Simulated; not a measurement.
A relaxed cell of Y3ScRu4 is given with its symmetry left out. The cell was found from a structure generator's guess, not taken from experiment.

Theory: DFT PBE, scalar-relativistic, plane waves, PAW. Cutoff 420 eV, Γ-centred mesh, Gaussian smearing, no spin polarisation.

```cif
data_structure
_symmetry_space_group_name_H-M 'P 1'
_symmetry_Int_Tables_number 1
_cell_length_a 5.8185
_cell_length_b 5.8185
_cell_length_c 5.8185
_cell_angle_alpha 109.471
_cell_angle_beta 109.471
_cell_angle_gamma 109.471
_cell_volume 151.64
loop_
_atom_site_label
_atom_site_type_symbol
_atom_site_fract_x
_atom_site_fract_y
_atom_site_fract_z
_atom_site_occupancy
Y1 Y 0.00000 0.50000 0.50000 1
Y2 Y 0.50000 0.00000 0.50000 1
Y3 Y 0.50000 0.50000 0.00000 1
Sc1 Sc 0.00000 0.00000 0.00000 1
Ru1 Ru 0.50000 0.50000 0.50000 1
Ru2 Ru 0.00000 0.00000 0.50000 1
Ru3 Ru 0.00000 0.50000 0.00000 1
Ru4 Ru 0.50000 0.00000 0.00000 1
```

The zero of energy is the elements' standard structures at the same level; no fitted shifts are applied.

Question: Find its symmetry and describe it.

Answer: Im-3m (No. 229). Conventional cell: a = 6.719 Å. Y is surrounded by 8 Ru at 2.91 Å, 2 Sc at 3.36 Å and 4 Y at 3.36 Å; around Sc lie 8 Ru at 2.91 Å and 6 Y at 3.36 Å; around Ru lie 2 Sc at 2.91 Å, 6 Y at 2.91 Å and 6 Ru at 3.36 Å.

Question: What is its formation energy per atom?

Answer: −0.29 eV/atom. It lies below the elements, which doesn't yet make it stable against other compounds or structures.

Question: Is it a metal?

Answer: Yes, bands cross the Fermi level on the 8×8×8 mesh.

The last run used an 8×8×8 mesh for its 8-atom cell and Gaussian smearing of 0.10 eV. A later test with randomly moved atoms came back to the same energy, though modes that don't fit the test's cell weren't probed.

Wall-clock times with 8 atoms in the input, where recorded: PBE single point, 20 s; PBE cell relaxation (2 runs), 60 to 70 s each. They ran on one thread of Arm Neoverse V1. Launch command: `dft run input.yaml --threads 1 --pin off --max-ram 2560MiB --backend cpu --events-out ev --progress --plain --runs-dir out`. The times give a sense of scale, and aren't a controlled comparison. The hosts were shared with other jobs. The program was a development build.
